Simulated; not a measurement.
## B on Li(100): change of the work function

Wanted: Δφ(θ) for B/Li(100), starting from the bridge site.

Program: an electronic-structure code. Level of theory: plane-wave DFT, PBE-D3(BJ), built-in PAW. Results are calculated unless marked as measured.

### Step 1. The structure

The cell holds 5 atoms: 5 Li. Its edges and angles: a = 3.490 Å, b = 3.490 Å, c = 24.980 Å, α = 90.0°, β = 90.0°, γ = 90.0°. Vacuum lies along c.

### Step 2. The clean slab

The bare slab comes first, as the zero from which every change is counted. The two lowest layers are held at bulk places and the upper ones relax. The dipole correction removes the false field that a one-sided slab makes across the periodic vacuum, so each face gets a flat vacuum level of its own.

File input.yaml:

```yaml
crystal:
  lattice:
    - [3.49, 0.0, 0.0]
    - [0.0, 3.49, 0.0]
    - [0.0, 0.0, 24.98]
  atoms:
    - { symbol: Li, position: [0.0, 0.0, 0.3602882306] }
    - { symbol: Li, position: [0.5, 0.5, 0.4301441153] }
    - { symbol: Li, position: [0.0, 0.0, 0.5] }
    - { symbol: Li, position: [0.5, 0.5, 0.5698558847] }
    - { symbol: Li, position: [0.0, 0.0, 0.6397117694] }
kpoints:
  mp_grid: { grid: [9, 9, 1] }
hamiltonian:
  xc: pbe
  dispersion: d3bj
scf:
  occupations: { method: fermi_dirac, width: 0.1 }
  convergence: { dr2_threshold: 1.0e-08 }
efield:
  axis: 3
  dipole_correction: true
  ramp_position: 0.97
  ramp_width: 0.06
relax:
  f_tol: 0.02
  max_steps: 60
  constraints: [{ sites: [0, 1] }]
output:
  write_potential: true
  write_density: true
  volumetric_format: npy
```

On the command line:

```sh
> dft run input.yaml --threads 4 --pin off --max-ram 6144MiB --backend cpu --events-out ev --progress --plain --runs-dir out
```

Numbers of over 12 decimals in the logs are rounded to 6 here.

What it wrote:

```text
Engine: dft, aarch64-unknown-linux-gnu
Pseudopotentials: kind: paw
Pseudopotential: Li, paw, valence charge 3, recommended cutoff 420 eV (normal), Li.paw
Functional definition: PBE
  parameter kappa = 0.804
  parameter beta = 0.066725
  exchange = pbe_x(kappa = kappa, mu = beta*pi^2/3)
  correlation = pbe_c(beta = beta)
Crystal: 5 atoms, lattice volume = 304.259 Å³
Basis set: ecut = 420 eV, 5903 PW (Γ), exchange–correlation on 48×48×360 points (8 copies of the dense FFT grid, shifted against one another)
Bands: 13, of which v1, the nominal top of the filled ones, is band 8 counted from 1 (7 counted from 0)
Symmetry: 8 space group operations
k-points: 15 of 81
Non-local potential: Li, projectors of the file, l = 0: 3, l = 1: 2, l = 2: 1
PAW form: soft (Blöchl's): semilocal exchange-correlation on the pseudo side does not see the compensation charge
PAW one-centre angular grid: Li, 110 points (default); XC on 64 Gauss nodes
Initial density: superposition of atomic densities (neutral atoms: chi_scale 0, normalization atom), corrected by the library's trained network
Initial wavefunctions: pseudopotential atomic-orbital guess
Functional: x = pbe(κ = 0.804, μ = 0.219515), c = pbe(β = 0.066725)
SCF iter   1: F=—  HF=-1023.365383 eV  |F-HF|=—  |Δ(HF+E_count)|=         —  Δρ=4.85e-4  dr2=4.14e-3  ethr=1.77e-3  p=0.000 e·Å  D=8.57e-15 V/Å  ΔV_dip=-0.00 eV  dr2_dipole=6.47e-11  V_vac-E_F(+/−)=2.88/2.88 eV  ⟨swp⟩=7.4  Hψ=1396  notcnv=0
efield: sawtooth ramp at fractional position 0.9700 (set: `efield.ramp_position`, or a place that a band, a saddle search or an elastic batch's reference lends), width 0.0600; the density the first Hamiltonian is built on has a dipole p = 0.000 e·Å; the dipole correction subtracts the counter field D = 8.57e-15 V/Å, which shifts the + side's vacuum level by -0.00 eV against the − side's; the planar-averaged density in the ramp window peaks in size at 7.9e-6 e/Å³
preconditioner: auto → LDOS  [metal: Δε(μ)=0.122 eV  Ē_g=3.366 eV  σ=0.100 eV  W_gap=0.29  n_scr=12 (ndim 8)  ℏωp=4.8 eV  f_vac=0.528  D(μ)=2.30/eV (n_scr^D=8)  β→1.0]
SCF iter   2: F=—  HF=-1023.364586 eV  |F-HF|=—  |Δ(HF+E_count)|=   7.98e-4  Δρ=1.56e-4  dr2=1.49e-4  ethr=2.76e-5  p=0.000 e·Å  D=2.35e-6 V/Å  ΔV_dip=-0.00 eV  dr2_dipole=6.25e-10  V_vac-E_F(+/−)=2.96/2.96 eV  ⟨swp⟩=1.4  Hψ=333  notcnv=0
SCF iter   3: F=—  HF=-1023.364692 eV  |F-HF|=—  |Δ(HF+E_count)|=   1.06e-4  Δρ=3.93e-5  dr2=6.28e-6  ethr=9.93e-7  p=0.000 e·Å  D=3.03e-6 V/Å  ΔV_dip=-0.00 eV  dr2_dipole=5.12e-10  V_vac-E_F(+/−)=2.96/2.96 eV  ⟨swp⟩=2.0  Hψ=247  notcnv=0
SCF iter   4: F=—  HF=-1023.364646 eV  |F-HF|=—  |Δ(HF+E_count)|=   4.55e-5  Δρ=1.20e-5  dr2=8.05e-7  ethr=4.19e-8  p=0.000 e·Å  D=6.61e-7 V/Å  ΔV_dip=-0.00 eV  dr2_dipole=9.29e-13  V_vac-E_F(+/−)=2.96/2.96 eV  ⟨swp⟩=2.0  Hψ=240  notcnv=0
SCF iter   5: F=—  HF=-1023.364647 eV  |F-HF|=—  |Δ(HF+E_count)|=   9.77e-7  Δρ=2.33e-6  dr2=3.30e-8  ethr=5.37e-9  p=0.000 e·Å  D=2.49e-7 V/Å  ΔV_dip=-0.00 eV  dr2_dipole=6.47e-13  V_vac-E_F(+/−)=2.96/2.96 eV  ⟨swp⟩=1.7  Hψ=227  notcnv=0
SCF iter   6: F=-1023.364648 eV  HF=-1023.364648 eV  |F-HF|=1.07e-10  |Δ(HF+E_count)|=   5.61e-8  Δρ=2.42e-7  dr2=7.12e-10  ethr=6.67e-11  p=0.000 e·Å  D=9.75e-8 V/Å  ΔV_dip=-0.00 eV  dr2_dipole=3.15e-13  V_vac-E_F(+/−)=2.96/2.96 eV  ⟨swp⟩=7.1  Hψ=876  notcnv=0
SCF 1 converged in 6 iterations: F = -1023.364648 eV  dr2 = 7.12e-10
  greatest PAW one-centre occupation: 1.000 electrons in one spin orbital (limit 2), on the Li atom at site 0 (counted from 0), in its partial waves of l = 0
relax step   1: F+E_penalty+E_count = -1023.36464751 eV  Δ(F+E_penalty+E_count) = +0.000e0 eV  max|allowed force component| = 1.184e-1 eV/Å  Δτ_max = 0.0000 Å  (6 SCF iters, accepted)
Initial density: handed on by an earlier stage of this run
Initial wavefunctions: those handed on with the density
iter 1 solved again at ethr=2.23e-3 eV; its pass at ethr=3.10e-3 eV (dr2=3.35e-1 eV) is discarded
SCF iter   1: F=—  HF=-1023.413055 eV  |F-HF|=—  |Δ(HF+E_count)|=         —  Δρ=2.07e-3  dr2=3.35e-1  ethr=2.23e-3  p=-0.000 e·Å  D=-8.72e-8 V/Å  ΔV_dip=0.00 eV  dr2_dipole=6.04e-2  V_vac-E_F(+/−)=3.01/3.01 eV  ⟨swp⟩=1.0  Hψ=1114  notcnv=0
efield: sawtooth ramp at fractional position 0.9700 (set: `efield.ramp_position`, or a place that a band, a saddle search or an elastic batch's reference lends), width 0.0600; the density the first Hamiltonian is built on has a dipole p = -0.000 e·Å; the dipole correction subtracts the counter field D = -8.72e-8 V/Å, which shifts the + side's vacuum level by +0.00 eV against the − side's; the planar-averaged density in the ramp window peaks in size at 1.2e-6 e/Å³
preconditioner: auto → LDOS  [metal: Δε(μ)=0.125 eV  Ē_g=3.429 eV  σ=0.100 eV  W_gap=0.30  n_scr=12 (ndim 8)  ℏωp=4.8 eV  f_vac=0.542  D(μ)=2.05/eV (n_scr^D=8)  β→1.0]
SCF iter   2: F=—  HF=-1023.388239 eV  |F-HF|=—  |Δ(HF+E_count)|=   2.48e-2  Δρ=7.68e-4  dr2=3.51e-2  ethr=2.23e-3  p=0.011 e·Å  D=6.45e-3 V/Å  ΔV_dip=-0.16 eV  dr2_dipole=1.27e-2  V_vac-E_F(+/−)=2.78/2.95 eV  ⟨swp⟩=2.0  Hψ=276  notcnv=0
SCF iter   3: F=—  HF=-1023.387403 eV  |F-HF|=—  |Δ(HF+E_count)|=   8.35e-4  Δρ=1.62e-4  dr2=4.29e-4  ethr=2.34e-4  p=0.004 e·Å  D=2.46e-3 V/Å  ΔV_dip=-0.06 eV  dr2_dipole=1.37e-5  V_vac-E_F(+/−)=2.89/2.95 eV  ⟨swp⟩=1.6  Hψ=228  notcnv=0
SCF iter   4: F=—  HF=-1023.387454 eV  |F-HF|=—  |Δ(HF+E_count)|=   5.08e-5  Δρ=3.52e-5  dr2=5.10e-5  ethr=2.86e-6  p=0.002 e·Å  D=1.30e-3 V/Å  ΔV_dip=-0.03 eV  dr2_dipole=3.05e-5  V_vac-E_F(+/−)=2.91/2.95 eV  ⟨swp⟩=1.5  Hψ=229  notcnv=0
SCF iter   5: F=—  HF=-1023.387400 eV  |F-HF|=—  |Δ(HF+E_count)|=   5.39e-5  Δρ=1.01e-5  dr2=3.34e-6  ethr=3.40e-7  p=0.001 e·Å  D=6.30e-4 V/Å  ΔV_dip=-0.02 eV  dr2_dipole=1.72e-7  V_vac-E_F(+/−)=2.93/2.94 eV  ⟨swp⟩=1.5  Hψ=221  notcnv=0
SCF iter   6: F=—  HF=-1023.387405 eV  |F-HF|=—  |Δ(HF+E_count)|=   4.70e-6  Δρ=3.39e-6  dr2=1.40e-7  ethr=2.22e-8  p=0.001 e·Å  D=3.43e-4 V/Å  ΔV_dip=-0.01 eV  dr2_dipole=8.82e-9  V_vac-E_F(+/−)=2.94/2.94 eV  ⟨swp⟩=1.9  Hψ=224  notcnv=0
SCF iter   7: F=-1023.387405 eV  HF=-1023.387405 eV  |F-HF|=5.76e-9  |Δ(HF+E_count)|=   4.94e-8  Δρ=6.55e-7  dr2=3.11e-9  ethr=6.67e-11  p=0.001 e·Å  D=3.20e-4 V/Å  ΔV_dip=-0.01 eV  dr2_dipole=1.36e-10  V_vac-E_F(+/−)=2.94/2.94 eV  ⟨swp⟩=7.7  Hψ=901  notcnv=0
SCF 2 converged in 7 iterations: F = -1023.387405 eV  dr2 = 3.11e-9
relax step   2: F+E_penalty+E_count = -1023.38740510 eV  Δ(F+E_penalty+E_count) = -2.276e-2 eV  max|allowed force component| = 5.625e-2 eV/Å  Δτ_max = 0.1907 Å  (7 SCF iters, accepted)
[...]
SCF iter   2: F=—  HF=-1023.399694 eV  |F-HF|=—  |Δ(HF+E_count)|=   1.53e-2  Δρ=6.40e-4  dr2=2.20e-2  ethr=1.36e-3  p=0.009 e·Å  D=5.25e-3 V/Å  ΔV_dip=-0.13 eV  dr2_dipole=7.24e-3  V_vac-E_F(+/−)=2.79/2.92 eV  ⟨swp⟩=2.1  Hψ=266  notcnv=0
SCF iter   3: F=—  HF=-1023.399160 eV  |F-HF|=—  |Δ(HF+E_count)|=   5.35e-4  Δρ=1.37e-4  dr2=2.80e-4  ethr=1.47e-4  p=0.002 e·Å  D=1.48e-3 V/Å  ΔV_dip=-0.04 eV  dr2_dipole=6.75e-6  V_vac-E_F(+/−)=2.90/2.93 eV  ⟨swp⟩=1.7  Hψ=221  notcnv=0
SCF iter   4: F=—  HF=-1023.399215 eV  |F-HF|=—  |Δ(HF+E_count)|=   5.54e-5  Δρ=2.76e-5  dr2=2.52e-5  ethr=1.87e-6  p=0.000 e·Å  D=2.82e-4 V/Å  ΔV_dip=-0.01 eV  dr2_dipole=1.40e-5  V_vac-E_F(+/−)=2.92/2.93 eV  ⟨swp⟩=1.5  Hψ=233  notcnv=0
SCF iter   5: F=—  HF=-1023.399162 eV  |F-HF|=—  |Δ(HF+E_count)|=   5.31e-5  Δρ=7.42e-6  dr2=1.85e-6  ethr=1.68e-7  p=-0.000 e·Å  D=-2.88e-4 V/Å  ΔV_dip=0.01 eV  dr2_dipole=6.92e-9  V_vac-E_F(+/−)=2.94/2.93 eV  ⟨swp⟩=1.9  Hψ=228  notcnv=0
SCF iter   6: F=—  HF=-1023.399164 eV  |F-HF|=—  |Δ(HF+E_count)|=   1.95e-6  Δρ=2.33e-6  dr2=4.85e-8  ethr=1.23e-8  p=-0.001 e·Å  D=-4.59e-4 V/Å  ΔV_dip=0.01 eV  dr2_dipole=1.94e-9  V_vac-E_F(+/−)=2.94/2.93 eV  ⟨swp⟩=1.8  Hψ=219  notcnv=0
SCF iter   7: F=-1023.399164 eV  HF=-1023.399164 eV  |F-HF|=1.35e-9  |Δ(HF+E_count)|=   3.33e-8  Δρ=3.91e-7  dr2=1.21e-9  ethr=6.67e-11  p=-0.001 e·Å  D=-4.68e-4 V/Å  ΔV_dip=0.01 eV  dr2_dipole=1.55e-10  V_vac-E_F(+/−)=2.94/2.93 eV  ⟨swp⟩=7.4  Hψ=881  notcnv=0
SCF 3 converged in 7 iterations: F = -1023.399164 eV  dr2 = 1.21e-9
  greatest PAW one-centre occupation: 1.000 electrons in one spin orbital (limit 2), on the Li atom at site 4 (counted from 0), in its partial waves of l = 0
relax step   3: F+E_penalty+E_count = -1023.39916390 eV  Δ(F+E_penalty+E_count) = -1.176e-2 eV  max|allowed force component| = 4.179e-2 eV/Å  Δτ_max = 0.1971 Å  (7 SCF iters, accepted)
[...]
relax step   4: F+E_penalty+E_count = -1023.40087365 eV  Δ(F+E_penalty+E_count) = -1.710e-3 eV  max|allowed force component| = 3.425e-2 eV/Å  Δτ_max = 0.1437 Å  (7 SCF iters, accepted)
SCF iter   1: F=—  HF=-1023.402806 eV  |F-HF|=—  |Δ(HF+E_count)|=         —  Δρ=4.81e-4  dr2=1.17e-2  ethr=7.91e-4  p=-0.000 e·Å  D=-1.25e-4 V/Å  ΔV_dip=0.00 eV  dr2_dipole=7.41e-4  V_vac-E_F(+/−)=2.92/2.92 eV  ⟨swp⟩=2.0  Hψ=542  notcnv=0
efield: sawtooth ramp at fractional position 0.9700 (set: `efield.ramp_position`, or a place that a band, a saddle search or an elastic batch's reference lends), width 0.0600; the density the first Hamiltonian is built on has a dipole p = -0.000 e·Å; the dipole correction subtracts the counter field D = -1.25e-4 V/Å, which shifts the + side's vacuum level by +0.00 eV against the − side's; the planar-averaged density in the ramp window peaks in size at 1.5e-6 e/Å³
preconditioner: auto → LDOS  [metal: Δε(μ)=0.092 eV  Ē_g=3.413 eV  σ=0.100 eV  W_gap=0.22  n_scr=12 (ndim 8)  ℏωp=4.8 eV  f_vac=0.552  D(μ)=2.10/eV (n_scr^D=8)  β→1.0]
SCF iter   2: F=—  HF=-1023.401516 eV  |F-HF|=—  |Δ(HF+E_count)|=   1.29e-3  Δρ=1.69e-4  dr2=5.67e-4  ethr=7.82e-5  p=-0.002 e·Å  D=-1.20e-3 V/Å  ΔV_dip=0.03 eV  dr2_dipole=4.68e-5  V_vac-E_F(+/−)=2.96/2.93 eV  ⟨swp⟩=1.3  Hψ=321  notcnv=0
SCF iter   3: F=—  HF=-1023.401560 eV  |F-HF|=—  |Δ(HF+E_count)|=   4.46e-5  Δρ=3.57e-5  dr2=2.05e-5  ethr=3.78e-6  p=-0.002 e·Å  D=-8.97e-4 V/Å  ΔV_dip=0.02 eV  dr2_dipole=2.62e-6  V_vac-E_F(+/−)=2.95/2.93 eV  ⟨swp⟩=1.3  Hψ=202  notcnv=0
SCF iter   4: F=—  HF=-1023.401507 eV  |F-HF|=—  |Δ(HF+E_count)|=   5.34e-5  Δρ=1.04e-5  dr2=1.24e-6  ethr=1.37e-7  p=-0.001 e·Å  D=-6.72e-4 V/Å  ΔV_dip=0.02 eV  dr2_dipole=2.89e-8  V_vac-E_F(+/−)=2.95/2.93 eV  ⟨swp⟩=1.8  Hψ=226  notcnv=0
SCF iter   5: F=—  HF=-1023.401510 eV  |F-HF|=—  |Δ(HF+E_count)|=   3.60e-6  Δρ=1.69e-6  dr2=8.53e-8  ethr=8.26e-9  p=-0.001 e·Å  D=-5.72e-4 V/Å  ΔV_dip=0.01 eV  dr2_dipole=4.72e-8  V_vac-E_F(+/−)=2.94/2.93 eV  ⟨swp⟩=2.0  Hψ=221  notcnv=0
SCF iter   6: F=-1023.401510 eV  HF=-1023.401510 eV  |F-HF|=4.91e-9  |Δ(HF+E_count)|=   2.44e-8  Δρ=4.14e-7  dr2=5.97e-9  ethr=6.67e-11  p=-0.001 e·Å  D=-5.36e-4 V/Å  ΔV_dip=0.01 eV  dr2_dipole=1.22e-9  V_vac-E_F(+/−)=2.94/2.93 eV  ⟨swp⟩=7.1  Hψ=868  notcnv=0
SCF 5 converged in 6 iterations: F = -1023.401510 eV  dr2 = 5.97e-9
relax step   5: F+E_penalty+E_count = -1023.40151037 eV  Δ(F+E_penalty+E_count) = -6.367e-4 eV  max|allowed force component| = 3.221e-3 eV/Å  Δτ_max = 0.0387 Å  (6 SCF iters, accepted)
NSCF: frozen V_eff on 15 k-points
the band table was solved once a step of the walk had ended and its energy, with any forces and stress, was formed, with the checks that follow a solve (1784 applications of the Hamiltonian). They found nothing against the state; the energy, forces and stress were not computed again (output.eigenvalues in the input reference)
WARN: The output density's exchange-correlation potential varies sharply where the density is thin. Do not read a vacuum level from v_tot or v_xc, or from such a field of the output density. On a cell that repeats whose density bears no net charge and no dipole along the vacuum's axis use v_es (v_loc + v_h of the components); under efield.dipole_correction with no amplitude use v_es + v_field, which holds any externa [...]
SCF converged after 6 iterations
Free energy (F): -1023.401510 eV
Harris-Foulkes:  -1023.401510 eV  (|F-HF|=4.91e-9)
Internal energy: -1023.328330 eV  (E = F + TS)
E sigma→0 (E₀):  -1023.364920 eV
Entropy (-TS):   -0.073180 eV (-14.636 meV/atom)
Fermi energy:    -1.521461 eV
Dipole field:    D = -0.000574 V/Å  (p = -0.000965 e·Å, saw-weighted, corrected)
Work function:   Φ+ = 2.9426 eV   Φ− = 2.9283 eV
Levels:          The Fermi level and band energies are counted from a zero that moves with the ramp; work functions are not
--- Per-component energies (eV) ---
  E_band       = -496.886275
  E_kinetic    = 104.902890
  E_local      = -3881.244278  (includes V_loc(G=0)·N_el)
  E_nonlocal   = -166.302262
  E_hartree    = 1786.203045
  E_xc         = -49.377736
  E_vxc        = -63.531762  (∫ρ·V_xc dr)
  E_paw        = -105.006836  (= ΣΔE_a)
  E_vpaw       = -63.115148  (= ΣTr[D̂ρ^β])
  E_aug_tail   = 0.000090  (compensation charges beyond the density's cutoff)
  E_efield     = 0.000000  (sawtooth field / dipole correction)
  E_vefield    = -0.001879  (∫n·V_field dr)
  E_ewald      = 1288.130260
  E_disp       = -0.633503  (pairwise vdW)
  E_smearing   = -0.073180  (= −TS)
  E_closure    = -0.000000  (closes the sum)
  Σ components = -1023.401510   (vs F -1023.401510, Δ=0.00e0)
--- Forces (eV/Å), atoms counted from 1 ---
  atom   1  Li    -0.00000000     0.00000000     0.04277040
  atom   2  Li     0.00000000     0.00000000    -0.04369806
  atom   3  Li     0.00000000     0.00000000     0.00322076
  atom   4  Li    -0.00000000     0.00000000    -0.00242778
  atom   5  Li    -0.00000000     0.00000000     0.00015937
  max |Σ_I F_I| component: 2.47e-5 eV/Å
--- Band table (eV; the first three rows and the last of 15) ---
  k-point 0: bands = [... 4 lower, -47.8879, -4.8576, -4.0200, -2.7661, -1.4500, -0.1832, 1.1576, 1.3217, ... 1 higher]
  k-point 1: bands = [... 4 lower, -47.8881, -4.7452, -3.9049, -2.6497, -1.3287, -0.0637, 1.2786, 1.4615, ... 1 higher]
  k-point 2: bands = [... 4 lower, -47.8889, -4.4069, -3.5603, -2.3079, -0.9937, 0.1719, 1.0415, 1.4414, ... 1 higher]
  k-point 14: bands = [... 4 lower, -47.8893, -1.5233, -1.1184, -0.4591, 0.0536, 0.9206, 1.5886, 1.6568, ... 1 higher]
--- Relaxed structure (5 steps of the walk, 5 accepted, 0 SCFs on fresh bases) ---
  F+E_penalty+E_count = -1023.40151037 eV   max|allowed force component| = 3.221e-3 eV/Å
  atoms:
    - { symbol: Li, position: [0.0, 0.0, 0.360288] }
    - { symbol: Li, position: [0.5, 0.5, 0.4301441153] }
    - { symbol: Li, position: [0, 0.0, 0.491642] }
    - { symbol: Li, position: [0.5, 0.5, 0.553329] }
    - { symbol: Li, position: [0, 0.0, 0.620870] }
```

The job ended after 14 s (4 threads of Arm Neoverse N1, shared host; peak memory 0.44 GiB).

The steps of the relaxation:

```tsv
step	energy less that of the first step (eV)	largest force component (eV/Å)
1	0.0000	0.1184
2	-0.0228	0.0562
3	-0.0345	0.0418
4	-0.0362	0.0342
5	-0.0369	0.0032
```

The run keeps the 8 symmetry operations that it works with, so distortions that break them were not tested.

The atoms that moved most (Å):

```tsv
atom	dx	dy	dz	length
Li5	0.000	0.000	-0.471	0.471
Li4	0.000	0.000	-0.413	0.413
Li3	0.000	0.000	-0.209	0.209
```

The relaxed structure:

```xyz
5
Lattice="3.4900 0.0000 0.0000 0.0000 3.4900 0.0000 0.0000 0.0000 24.9800" Properties=species:S:1:pos:R:3
Li    0.0000    0.0000    9.0000
Li    1.7450    1.7450   10.7450
Li    0.0000    0.0000   12.2812
Li    1.7450    1.7450   13.8222
Li    0.0000    0.0000   15.5093
```

This step gave:

- energy at zero smearing: -1023.3649 eV
- work function, upper face: 2.943 eV
- dipole along the normal: -9.65e-4 e·Å

Running mean over 1.745 Å of the planar mean; the ramp of the sawtooth is left out. Table of electron's electrostatic potential energy less the Fermi level by z:

```tsv
z (Å)	electron's electrostatic potential energy less the Fermi level (eV)
4	2.93
5	2.92
6	2.87
7	2.57
8	1.00
9	-0.766
10	-0.672
11	-0.849
12	-0.916
13	-1.07
14	-0.720
15	-0.883
16	-0.279
17	2.10
18	2.80
19	2.92
20	2.94
21	2.94
```

The relaxation took 5 steps and lowered the energy by 0.037 eV; the largest force on the free atoms ends at 0.0032 eV/Å.

The work function of the upper face is 2.94 eV.

(Continued in part 2 of 5.)

[Logs are printed without paths, hosts, clocks, repeated set-up lines and the standing remarks that a program may print on its own settings, such as how far it seeks lower states.]

[Hosts, paths, dates, database ids (printed as entryN), source tags and the programs' standing remarks are cut or masked in the printed files.]

[Maps of the electrostatic potential energy from the program leave out the sawtooth potential of an applied field or a dipole correction, so their vacuum need not be flat; planar profiles and work functions include it.]
